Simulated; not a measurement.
antiNiAs-structured ScTe

Level of theory: DFT, PBE, scalar-relativistic, no spin polarisation; plane waves to 420 eV with PAW datasets, Γ-centred 10×10×6 mesh, 0.05 eV Gaussian smearing; PAW files: the program's generated set soft_2.

```yaml
crystal:
  lattice:
    - [3.98658, 0.00000, 0.00000]
    - [-1.99329, 3.45248, 0.00000]
    - [0.00000, 0.00000, 7.49704]
  atoms:
    - { symbol: Sc, position: [0.33333, 0.66667, 0.25000] }
    - { symbol: Sc, position: [0.66667, 0.33333, 0.75000] }
    - { symbol: Te, position: [0.00000, 0.00000, 0.00000] }
    - { symbol: Te, position: [0.00000, 0.00000, 0.50000] }
```

The compound is reported in the structure type of the start.

The cell above was scaled in volume, and shape and atoms were relaxed at each volume within its symmetry. Energies are counted from the cell above.

Cell and atoms are those of this level's equilibrium.

```
V (Å³/atom)  ΔE (meV/atom)  P (GPa)
      24.38           16.7      3.9
      24.76            8.6      2.8
      25.28            2.1      1.3
      25.80            0.0      0.0
      26.31            1.9     -1.2
      26.83            7.4     -2.2
      27.60           21.7     -3.6
      28.38           42.1     -4.8
```

(1) What do the points give for the equilibrium volume, the bulk modulus and its pressure derivative (third-order Birch–Murnaghan)?

Answer:

(1) V0 = 25.80 Å³/atom, B0 = 62 GPa, B0′ = 4.3.

B0·V0 = 61.9 GPa × 25.80 Å³ = 9.97 eV/atom sets the scale: near the minimum ΔE ≈ ½ B0 V0 x², with x = V/V0 − 1, and a pressure of 0.6 GPa squeezes the volume by about 1 %. At the ends of the curve: x = −5.5 % predicts 15.1 meV/atom and the run gives 16.7; x = +10.0 % predicts 49.8 meV/atom and the run gives 42.1. The lopsidedness is anharmonic: atoms resist being pushed together more than being pulled apart.

Scalar-relativistic only: spin–orbit splittings of the heavy atoms' levels are missing. The run is a metal.

Wall-clock times with 4 atoms in the input, where recorded: PBE fixed-volume relaxation (7 runs), 13 to 23 s each; PBE single point, 44 s. They ran on 2 threads of Arm Neoverse V1. Launch command: `dft run input.yaml --threads 2 --pin off --max-ram 2662MiB --backend cpu --events-out ev --progress --plain --runs-dir out`. The times give a sense of scale, and aren't a controlled comparison. The hosts were shared with other jobs. The program was a development build.
